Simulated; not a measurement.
Method: DFT PBE, scalar-relativistic, plane waves, PAW. All cells share a 420 eV cutoff and Γ-centred k meshes spaced at most about 0.3 Å⁻¹ (about 0.25 or finer for metals, 2π included). No spin polarisation.

Each guess is relaxed in cell and atoms at zero pressure, on a coarse mesh first where it starts far from rest and then on a converged one. The steps can't lower the symmetry of the start, but it can rise. Energies are static (0 K, no zero-point motion).

Two unrelaxed guesses for Sc5Te:

A.

Space group P-62m (No. 189). a = 5.805 Å, b = 5.805 Å, c = 5.256 Å, α = 90.00°, β = 90.00°, γ = 120.00°
```csv
atom,site,symmetry,x,y,z
Sc,3f,m2m,0.0000,0.6567,0.0000
Sc,2d,-6..,0.3333,0.6667,0.5000
Te,1b,-62m,0.0000,0.0000,0.5000
```

B.

Space group P4/mmm (No. 123). a = 3.167 Å, b = 3.167 Å, c = 13.416 Å, α = 90.00°, β = 90.00°, γ = 90.00°
```csv
atom,site,symmetry,x,y,z
Sc,2h,4mm,0.5000,0.5000,0.3345
Sc,2g,4mm,0.0000,0.0000,0.1760
Sc,1b,4/mmm,0.0000,0.0000,0.5000
Te,1c,4/mmm,0.5000,0.5000,0.0000
```

Question: Do they relax into the same structure? If not, which is lower?

Answer: No. B ends lower, by 32 meV/atom. A: P-62m at 25.6 Å³/atom → P-62m at 23.4 Å³/atom; B: P4/mmm at 22.4 Å³/atom → P4/mmm at 24.0 Å³/atom. Counting Sc atoms around Te (those within 1.25 times the shortest such distance or 1.15 times the sum of covalent radii, 1.27 where that leaves under three), the end of A has Te 12 and the end of B has Te 10. End of A. Conventional cell: a = 5.668 Å, c = 5.048 Å. Around Sc on a site of symmetry m2m lie 2 Te at 3.10 Å and 10 Sc at 3.11–3.35 Å; around Sc on a site of symmetry -6 lie 9 Sc at 3.18–3.27 Å and 3 Te at 3.27 Å; Te is surrounded by 12 Sc at 3.10–3.27 Å. End of B. Conventional cell: a = 3.787 Å, c = 10.042 Å. Around Sc on a site of symmetry 4mm lie 9 Sc at 3.16–3.35 Å, 1 Te at 3.34 Å and 4 Sc at 3.79 Å; Sc on a second site of symmetry 4mm has 4 Te at 3.11 Å, 5 Sc at 3.17–3.20 Å, 1 Sc at 3.44 Å and 4 Sc at 3.79 Å; around Te lie 8 Sc at 3.11 Å, 2 Sc at 3.34 Å and 4 Te at 3.79 Å; 1 more site not described.

Ends held by symmetry can be saddle points. These runs have no spin–orbit coupling, which can matter for Te.
